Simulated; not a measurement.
## KPO₄: from a trial structure to a relaxed crystal

All numbers below come from an electronic-structure code, DFT PBE, scalar-relativistic, plane waves, PAW. Cutoff 420 eV, Γ-centred k mesh, Gaussian smearing, collinear spin, first started from parallel moments.

The start puts KPO₄ on the scheelite structure type (I4_1/a, No. 88), with K in place of Ca, P in place of W, at a guessed volume.

```
CELL_PARAMETERS angstrom
-2.96080 2.96080 6.42301
2.96080 -2.96080 6.42301
2.96080 2.96080 -6.42301
ATOMIC_POSITIONS crystal
K 0.25000 0.75000 0.50000
K 0.50000 0.50000 0.00000
P 0.75000 0.25000 0.50000
P 0.00000 0.00000 0.00000
O 0.59420 0.48630 0.40930
O 0.23630 0.32700 0.39210
O 0.07700 0.18490 0.59070
O 0.93490 0.84420 0.60790
O 0.15580 0.76370 0.09070
O 0.51370 0.92300 0.10790
O 0.67300 0.06510 0.90930
O 0.81510 0.40580 0.89210
```

Steps on the 4×4×4 mesh (12 atoms). 11 of 16 steps are shown, and the free energy counts from the last. Trial steps that were taken back and renewals of the plane-wave basis can be among the rows.

```csv
step,ΔF (meV/atom),V (Å³/atom),P (GPa),largest force component (eV/Å)
1,1349.8,18.77,-19.64,3.775
2,515.4,17.48,-17.69,3.542
4,8.8,16.29,1.01,0.105
5,6.9,16.31,1.02,0.092
6,2.4,17.12,-1.34,0.324
8,-0.6,16.85,0.00,0.033
9,-1.2,16.85,-0.38,0.122
11,-1.9,16.86,-0.22,0.062
13,0.5,16.86,-0.41,0.025
15,-0.7,16.61,0.05,0.009
16,0.0,16.61,0.00,0.009
```

A final relaxation ran on a 10×10×10 mesh. The relaxed crystal, I4_1/a (No. 88):

```cif
data_structure
_symmetry_space_group_name_H-M 'I4_1/a:1'
_symmetry_Int_Tables_number 88
_cell_length_a 5.5033
_cell_length_b 5.5033
_cell_length_c 13.1226
_cell_angle_alpha 90.000
_cell_angle_beta 90.000
_cell_angle_gamma 90.000
_cell_volume 397.44
loop_
_atom_site_label
_atom_site_type_symbol
_atom_site_symmetry_multiplicity
_atom_site_Wyckoff_symbol
_atom_site_fract_x
_atom_site_fract_y
_atom_site_fract_z
_atom_site_occupancy
K1 K 4 b 0.50000 0.00000 0.25000 1
P1 P 4 a 0.00000 0.50000 0.25000 1
O1 O 16 f 0.05121 0.27484 0.31686 1
```

```
Volume per atom          : 16.56 Å³
Density                  : 2.24 g/cm³
Energy over the elements : -1.57 eV/atom
Gap on the 10×10×10 mesh : 0 eV (a metal)
Net moment per atom      : 0.33 μB
Largest site moment      : 0.37 μB
```

The zero of energy is the elements' standard structures at the same level (O₂ as a molecule); no fitted shifts are applied.

The final run used a 10×10×10 mesh on its 12-atom cell and 0.10 eV smearing. The k mesh leaves about 4 meV/atom of noise in metals.

Symmetry constrained the relaxation, so the result can be a saddle point.

Cost: 3 runs of about 24 core-minutes in all, on Arm Neoverse V2 (shared hosts).